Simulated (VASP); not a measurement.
# ScAlN2 (Pmc2_1) in VASP: notebook, part 2 of 2

VASP 6.6.1. Earlier steps stand in the parts before.

### 3 Relaxation of cell and atoms, PBEsol

This run uses another cell than the first one, of 11.72 Å³/atom, 0.891 times its volume.

The input, INCAR:

```
SYSTEM = ScAlN2
ALGO     = Normal         ! electronic algorithm
EDIFF    = 1E-7           ! SCF threshold, eV
EDIFFG   = -0.005         ! ionic threshold
ENCUT    = 600            ! plane-wave cutoff, eV
GGA      = PS             ! functional
IBRION   = 2              ! ionic algorithm
ISIF     = 3              ! what is computed and relaxed
ISMEAR   = 0              ! smearing method
KPAR     = 4            
LASPH    = .TRUE.         ! aspherical terms in the spheres
LCHARG   = .FALSE.        ! write CHGCAR
LREAL    = .FALSE.        ! projectors in reciprocal space
LWAVE    = .FALSE.        ! write WAVECAR
NELM     = 80             ! most SCF steps
NSW      = 90             ! ionic steps
PREC     = Accurate       ! precision mode
SIGMA    = 0.03           ! smearing width, eV
```

The input, KPOINTS:

```
k-points
0
G
  8 6 6
  0 0 0
```

The input, POSCAR:

```
ScAlN2                                  
1.0
    1.6961548097      2.9378263125     -0.0000000000
   -0.0000000000      0.0000000000      4.5360837671
    5.2756395312     -3.0458919022      0.0000000000
  Sc              Al              N             
     2     2     4
Direct
     0.5000000000000754    0.9513632820996425    0.8254940513151643
     0.4999999999999244    0.4513632820996427    0.1745059486848359
     0.0000000000000207    0.9736543211532159    0.3397499028457372
     0.9999999999999792    0.4736543211532160    0.6602500971542629
     0.5000000000001786    0.4312765387183867    0.8189564103850870
     0.9999999999998763    0.4037058580287596    0.3575230810141087
     0.4999999999998214    0.9312765387183866    0.1810435896149128
     0.0000000000001236    0.9037058580287597    0.6424769189858913
```

Potentials or basis: VASP PAW PBE potentials, release 64 (Sc_sv, Al, N).

On the command line:

```
$ cat potpaw_PBE.64/Sc_sv/POTCAR potpaw_PBE.64/Al/POTCAR potpaw_PBE.64/N/POTCAR > POTCAR
$ mpirun -np 4 vasp_std > vasp.out
```

OUTCAR:

```text
SYSTEM = ScAlN2
   EDIFF = 1E-7
   EDIFFG = -0.005
   ENCUT = 600
   GGA = PS
   IBRION = 2
   ISIF = 3
   ISMEAR = 0
   LASPH = .TRUE.
   LREAL = .FALSE.
   NELM = 80
   NSW = 90
   PREC = Accurate

 ion  position               nearest neighbor table
   1  0.500  0.951  0.825-   8 2.04   8 2.04   7 2.17   5 2.18   5 2.36   4 2.93   4 2.93   4 3.08
                             4 3.08   2 3.11   2 3.11
   2  0.500  0.451  0.175-   6 2.04   6 2.04   5 2.17   7 2.18   7 2.36   3 2.93   3 2.93   3 3.08
                             3 3.08   1 3.11   1 3.11
   3  0.000  0.974  0.340-   8 1.87   6 1.95   7 1.96   7 1.96   2 2.93   2 2.93   4 2.99   4 2.99
                             2 3.08   2 3.08
   4  1.000  0.474  0.660-   6 1.87   8 1.95   5 1.96   5 1.96   1 2.93   1 2.93   3 2.99   3 2.99
                             1 3.08   1 3.08
   5  0.500  0.431  0.819-   4 1.96   4 1.96   2 2.17   1 2.18   1 2.36
   6  1.000  0.404  0.358-   4 1.87   3 1.95   2 2.04   2 2.04
   7  0.500  0.931  0.181-   3 1.96   3 1.96   1 2.17   2 2.18   2 2.36
   8  0.000  0.904  0.642-   3 1.87   4 1.95   1 2.04   1 2.04

[... 420 lines left out ...]
  ---------------------------------------------------
  free energy    TOTEN  =       -68.34551996 eV

  energy without entropy =      -68.34551996  energy(sigma->0) =      -68.34551996

 E-fermi :   5.7830     XC(G=0): -11.1798

 val. band max:        5.6490168526   @ k =   0.0000   0.0000   0.0000
 cond. band min:       7.2694304053   @ k =   0.3750   0.0000  -0.0000
 fundamental gap:      1.6204135527
 Fermi energy:         5.7829520928

 k-point     1 :       0.0000    0.0000    0.0000
  band No.  band energies     occupation
      1     -42.0987      2.00000
      2     -42.0542      2.00000
      3     -21.0167      2.00000
      4     -20.9978      2.00000
      5     -20.9019      2.00000
      6     -20.8634      2.00000
[... 757 lines left out ...]
     28       9.4595      0.00000
     29       9.8682      0.00000

 [... further k-points ...]
[... 5 lines left out ...]
  --------------------------------------------------------------------------------------
  -------------------------------------------------------------------------------------
  Total        0.0008062      0.0036928     -0.0029192      0.0024998      0.0000000      0.0000000
  in kB        0.0138161      0.0632811     -0.0500245      0.0428380      0.0000000      0.0000000
  external PRESSURE =       0.0090242 kB  Pullay stress =       0.0000000 kB
[... 23 lines left out ...]
  FREE ENERGIE OF THE ION-ELECTRON SYSTEM (eV)
  ---------------------------------------------------
  free  energy   TOTEN  =       -68.3455199558 eV

  energy  without entropy=      -68.3455199558  energy(sigma->0) =      -68.34551996

 reached required accuracy - stopping structural energy minimisation
```

OSZICAR:

```text
N       E                     dE             d eps       ncg     rms          rms(c)
DAV:   1     0.761704242151E+03    0.76170E+03   -0.24013E+04  4640   0.190E+03
DAV:   2     0.653826187249E+02   -0.69632E+03   -0.68413E+03  5632   0.619E+02
[... 141 lines left out ...]
  18 F= -.68345518E+02 E0= -.68345518E+02  d E =-.125947E-04
       N       E                     dE             d eps       ncg     rms          rms(c)
DAV:   1    -0.683455250156E+02   -0.71788E-05   -0.14929E-03  5500   0.409E-01    0.244E-02
DAV:   2    -0.683455223326E+02    0.26830E-05   -0.80449E-05  6286   0.821E-02    0.117E-02
DAV:   3    -0.683455202161E+02    0.21164E-05   -0.13307E-05  7240   0.285E-02    0.395E-03
DAV:   4    -0.683455199508E+02    0.26535E-06   -0.14662E-06  6184   0.118E-02    0.245E-03
DAV:   5    -0.683455199558E+02   -0.50131E-08   -0.64088E-07  5101   0.547E-03
  19 F= -.68345520E+02 E0= -.68345520E+02  d E =-.214928E-05
```

CONTCAR:

```text
ScAlN2
   1.00000000000000
     1.6990840019445390    2.9428998223079694   -0.0000000000000000
    -0.0000000000000000   -0.0000000000000000    4.5065886495786982
     5.2871845697488551   -3.0525574333171881   -0.0000000000000000
  Sc              Al              N
     2     2     4
Direct
     0.5000000000000782    0.9499055666154727    0.8253909842782978
     0.4999999999999218    0.4499055666154727    0.1746090157217023
     0.0000000000000212    0.9709771781949013    0.3396777852455422
     0.9999999999999787    0.4709771781949013    0.6603222147544578
     0.5000000000001777    0.4325588713574579    0.8191497881241819
     0.9999999999998792    0.4065583838321734    0.3574237791579811
     0.4999999999998223    0.9325588713574576    0.1808502118758180
     0.0000000000001207    0.9065583838321731    0.6425762208420192

  0.00000000E+00  0.00000000E+00  0.00000000E+00
  0.00000000E+00  0.00000000E+00  0.00000000E+00
  0.00000000E+00  0.00000000E+00  0.00000000E+00
  0.00000000E+00  0.00000000E+00  0.00000000E+00
  0.00000000E+00  0.00000000E+00  0.00000000E+00
  0.00000000E+00  0.00000000E+00  0.00000000E+00
  0.00000000E+00  0.00000000E+00  0.00000000E+00
  0.00000000E+00  0.00000000E+00  0.00000000E+00
```

It took 8.5 min on 4 MPI ranks of Intel Xeon Platinum 8259CL at 2.50GHz (Skylake/Cascade Lake), shared host; peak memory 0.39 GiB.

What came out:

| Item | Value |
| --- | --- |
| Free energy | -68.3455 eV |
| Relaxed volume | 11.69 Å³/atom |
| Relaxed cell | a = 3.398 Å, b = 4.507 Å, c = 6.105 Å, α = 90.00°, β = 90.00°, γ = 90.00° |
| Space group after relaxing (to 0.05 Å) | Pmc2_1 (No. 26) |
| Energy gained by relaxing | 0.0 meV/atom |
| Ionic steps | 19 |
| Pressure after relaxing | 0.0 GPa |
| Band gap on the k mesh | 1.62 eV, indirect (least direct gap 2.23 eV) |

The path:
```
step  energy change (eV)  largest force (eV/Å)  pressure (GPa)  volume (Å³)
   1              0.0000                0.0070           -0.03        93.74
   2              0.0000                0.0091            0.02        93.71
   3              0.0000                0.0104            0.04        93.70
   4              0.0000                0.0087            0.01        93.70
   5              0.0000                0.0111           -0.03        93.71
   6             -0.0001                0.0089           -0.02        93.70
   7             -0.0001                0.0111            0.00        93.67
   8             -0.0001                0.0096            0.00        93.66
   9             -0.0001                0.0084            0.01        93.64
  10             -0.0002                0.0233            0.02        93.59
  11             -0.0002                0.0212            0.01        93.59
  12             -0.0002                0.0147            0.01        93.57
  13             -0.0002                0.0195            0.00        93.52
  14             -0.0002                0.0166            0.00        93.53
  15             -0.0003                0.0115            0.00        93.53
  16             -0.0003                0.0107            0.00        93.52
  17             -0.0003                0.0054           -0.01        93.51
  18             -0.0003                0.0057           -0.02        93.51
  19             -0.0003                0.0012            0.00        93.49
```

Final structure:
```cif
data_structure
_symmetry_space_group_name_H-M 'P 1'
_symmetry_Int_Tables_number 1
_cell_length_a 3.3982
_cell_length_b 4.5066
_cell_length_c 6.1051
_cell_angle_alpha 90.000
_cell_angle_beta 90.000
_cell_angle_gamma 90.000
_cell_volume 93.49
loop_
_atom_site_label
_atom_site_type_symbol
_atom_site_fract_x
_atom_site_fract_y
_atom_site_fract_z
_atom_site_occupancy
Sc1 Sc 0.50000 0.94991 0.82539 1
Sc2 Sc 0.50000 0.44991 0.17461 1
Al1 Al 0.00000 0.97098 0.33968 1
Al2 Al 0.00000 0.47098 0.66032 1
N1 N 0.50000 0.43256 0.81915 1
N2 N 0.00000 0.40656 0.35742 1
N3 N 0.50000 0.93256 0.18085 1
N4 N 0.00000 0.90656 0.64258 1
```

Caveat: the PAW data sets were made with another functional, which shifts forces and pressure a little.
